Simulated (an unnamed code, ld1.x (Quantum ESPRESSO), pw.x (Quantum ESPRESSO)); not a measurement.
# tungsten (W): does the TM potential hold in the solid?

* Element: W
* Generator: ld1.x (Quantum ESPRESSO) 7.5
* Type: norm-conserving Troullier–Martins (Kleinman–Bylander form)
* Functional: PBEsol
* Relativity: scalar-relativistic
* Frozen core: [Xe] 4f14
* Valence charge: 6
* Reference configuration: 5d5 6s1 6p0
* Partial waves: 6p (bound, empty): rc 3.75 bohr; 5d (bound): rc 2.20 bohr; 6s (bound): rc 2.90 bohr
* Local potential: the s channel
* Core correction: none

Atomic tests: cutoffs needed: 30 Ry and 35 Ry (the cutoffs (Ry, on a coarse ladder) from which the occupation-weighted sum of valence levels, in a spherical-Bessel basis at the reference potential, stays within 10 and 1 mRy of its value at 400 Ry); ghost test: no extra level below or beside the all-electron valence levels (p, d, s, f tested) (spherical-Bessel basis up to 400 Ry, 20 bohr box); largest excitation error: -73 meV (all-electron minus pseudo) for 5d3 6s2 6p0, out of 7 test configurations.

Crystal test: fcc W in pw.x 7.5, no spin, 14³ k-points, Fermi–Dirac smearing 0.01 Ry, cutoffs 45/180 Ry. The reference is all-electron LAPW (unnamed code) with the same functional, mesh and smearing; V0 and B0 come from Birch–Murnaghan fits to the pressures at five volumes. Errors are pseudo minus all-electron; Δ is the rms difference of the E(V) curves that follow from these fits, minima aligned, over ±6 % about the mean V0. Mesh and smearing are coarse, so the numbers serve the comparison and aren't converged zero-temperature values; the lattice is a test structure that the element need not adopt.

```
V (Å³/atom)  P all-electron (GPa)  P pseudo (GPa)
     15.195                 17.15           27.51
     15.595                  8.12           17.87
     15.995                  0.14            9.32
     16.395                 -6.90            1.75
     16.795                -13.11           -4.95
```

All-electron: a0 = 4.000 Å (V0 = 16.00 Å³/atom), B0 = 298.8 GPa.

Pseudopotential: mean pressure error (GPa): +9.22; a0 (Å): 4.041; a0 error (%): +1.02; B0 error (%): -4.7; Δ (meV/atom): 31.3. The largest radius (3.75 bohr) exceeds half the bond length (2.67 bohr), so the spheres overlap, which is one possible source of error among others. This is a poor potential for the solid.

Task: At the middle volume, how do free energy and pressure move when the wave cutoff is lowered (ecutrho kept at four times it)?

Result:

```tsv
cutoff (Ry)	shift of F (meV/atom)	shift of P (GPa)
20	+1587.9	-59.38
27	+127.3	-8.66
36	+1.5	-0.14
```

The 8 pw.x runs together took about 29 s on one core of a shared server CPU.
